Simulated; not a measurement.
Method: DFT PBE, scalar-relativistic, plane waves, PAW. Settings: cutoff 420 eV, Γ-centred meshes spaced at most about 0.3 Å⁻¹, and about 0.25 Å⁻¹ or finer for metals (2π included), Gaussian smearing. No spin polarisation.

Each guess is relaxed in cell and atoms at zero pressure, on a coarse mesh first where it starts far from rest and then on a converged one. The steps can't lower the symmetry of the start, but it can rise. Energies are static (0 K, no zero-point motion).

Two unrelaxed guesses for Al3O2:

A.

```cif
data_structure
_symmetry_space_group_name_H-M 'Pm-3m'
_symmetry_Int_Tables_number 221
_cell_length_a 4.1174
_cell_length_b 4.1174
_cell_length_c 4.1174
_cell_angle_alpha 90.000
_cell_angle_beta 90.000
_cell_angle_gamma 90.000
_cell_volume 69.80
loop_
_atom_site_label
_atom_site_type_symbol
_atom_site_symmetry_multiplicity
_atom_site_Wyckoff_symbol
_atom_site_fract_x
_atom_site_fract_y
_atom_site_fract_z
_atom_site_occupancy
Al1 Al 3 c 0.00000 0.50000 0.50000 1
O1 O 1 b 0.50000 0.50000 0.50000 1
O2 O 1 a 0.00000 0.00000 0.00000 1
```

B.

```cif
data_structure
_symmetry_space_group_name_H-M 'P4/mmm'
_symmetry_Int_Tables_number 123
_cell_length_a 3.4198
_cell_length_b 3.4198
_cell_length_c 6.3115
_cell_angle_alpha 90.000
_cell_angle_beta 90.000
_cell_angle_gamma 90.000
_cell_volume 73.81
loop_
_atom_site_label
_atom_site_type_symbol
_atom_site_symmetry_multiplicity
_atom_site_Wyckoff_symbol
_atom_site_fract_x
_atom_site_fract_y
_atom_site_fract_z
_atom_site_occupancy
Al1 Al 2 f 0.50000 0.00000 0.00000 1
Al2 Al 1 d 0.50000 0.50000 0.50000 1
O1 O 1 b 0.00000 0.00000 0.50000 1
O2 O 1 a 0.00000 0.00000 0.00000 1
```

Question: Where do they end, and which end is lower?

Answer: B ends lower, by 0.42 eV/atom. A: Pm-3m at 14.0 Å³/atom → Pm-3m at 14.9 Å³/atom; B: P4/mmm at 14.8 Å³/atom → P4/mmm at 13.7 Å³/atom. Counting O atoms around Al (those within 1.25 times the shortest such distance or 1.15 times the sum of covalent radii; the shortest distance is added where it is long for a bond; a slash parts the counts of unlike sites), the end of A has Al 2 and the end of B has Al 2/4 from 2.6 Å. End of A. Conventional cell: a = 4.210 Å. Al has 2 O at 2.10 Å, 4 O at 2.98 Å and 8 Al at 2.98 Å; O on its first site has 6 Al at 2.10 Å; O on its second site is surrounded by 12 Al at 2.98 Å (long contacts). End of B. Conventional cell: a = 3.646 Å, c = 5.144 Å. Al on a site of symmetry mmm is surrounded by 2 O at 1.82 Å; Al on a site of symmetry 4/mmm has 4 O at 2.58 Å; around O on its first site lie 2 O at 2.57 Å and 4 Al at 2.58 Å; 1 more site not described.

Ends held by symmetry can be saddle points. Neither end is the lowest form computed: that has space group P-3m1 (No. 164) and lies 1.36 eV/atom below the better end. No dispersion correction is applied, so the spacing and binding between layers, chains or molecules are poorly described (P4/mmm), and this can change margins and order among such cells. In P4/mmm, Pm-3m an odd number of electrons in the primitive cell allows no gap without spin; a larger cell or a magnetic state could open one. Some types were kept out of the candidates beforehand, so the set may lack a known form.
